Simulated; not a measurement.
All numbers below come from DFT PBE, scalar-relativistic, plane waves, PAW. Settings: cutoff 420 eV, Γ-centred meshes spaced at most about 0.3 Å⁻¹, and about 0.25 Å⁻¹ or finer for metals (2π included), Gaussian smearing. No spin polarisation in the final relaxations.

Temperature and zero-point effects are left out.

Two relaxed structures of P:

A.

```xyz
8
Lattice="5.2911 0.0000 0.0000 -2.6456 4.5822 0.0000 0.0000 0.0000 7.1880" Properties=species:S:1:pos:R:3 pbc="T T T"
P     0.0000    0.0000    0.0000
P     0.0000    0.0000    3.5940
P     1.5357    0.8867    1.7970
P     0.0000    1.7733    5.3910
P     3.7554    0.8867    1.7970
P     1.1098    3.6956    5.3910
P     2.6456    2.8089    1.7970
P    -1.1098    3.6956    5.3910
```

B.

```xyz
8
Lattice="4.8625 0.0000 0.0000 -2.4312 4.2110 0.0000 0.0000 0.0000 6.4499" Properties=species:S:1:pos:R:3 pbc="T T T"
P     3.0311    3.0077    4.8374
P     0.7422    1.1211    4.8374
P     3.5204    0.0822    4.8374
P     1.8314    3.0077    1.6125
P     1.3420    0.0822    1.6125
P     4.1203    1.1211    1.6125
P     0.0000    2.8074    3.2250
P     0.0000    2.8074    0.0000
```

**Question.** Which is lower in energy, and by how much?

**Answer.** A is lower, by 9 meV/atom. A has space group P6_3/mmc (No. 194), 21.8 Å³/atom and no gap on its mesh; B has space group P-6c2 (No. 188), 16.5 Å³/atom and no gap. Counting all near atoms (those within 1.25 times the shortest such distance or 1.15 times the sum of covalent radii; a plus sign parts nearer from farther groups; a slash parts the counts of unlike sites), A has P 2+2/6 and B has P 4/6. The lower one is the more open, so pressure narrows the difference. Both come from invented guesses. A third cell relaxed alike, in Fm-3m, lies 208 meV/atom below the lower of the two. The part of the Crystallography Open Database at hand lists P in space groups No. 2, 13, 64, 123; no cell shown has one of them.

For metals, differences of a few meV/atom aren't resolved. The zero gap of P6_3/mmc may come from the functional, which often closes small gaps, or the cell may be a true semimetal. Cells relaxed within their symmetry can be saddle points.

Cost: 3 of the runs behind this (PBE cell relaxation; inputs of 8 to 15 atoms) needed 1.7 to 6.4 min of wall time each, on one thread of Intel Xeon Platinum 8259CL (Skylake/Cascade Lake) or Intel Xeon at 2.5 GHz (Skylake/Cascade Lake). Launch command: `dft run input.yaml --threads 1 --pin off --max-ram 2560MiB --backend cpu --events-out ev --progress --plain --runs-dir out`. The hosts were shared, so the times are rough. The program was a development build.
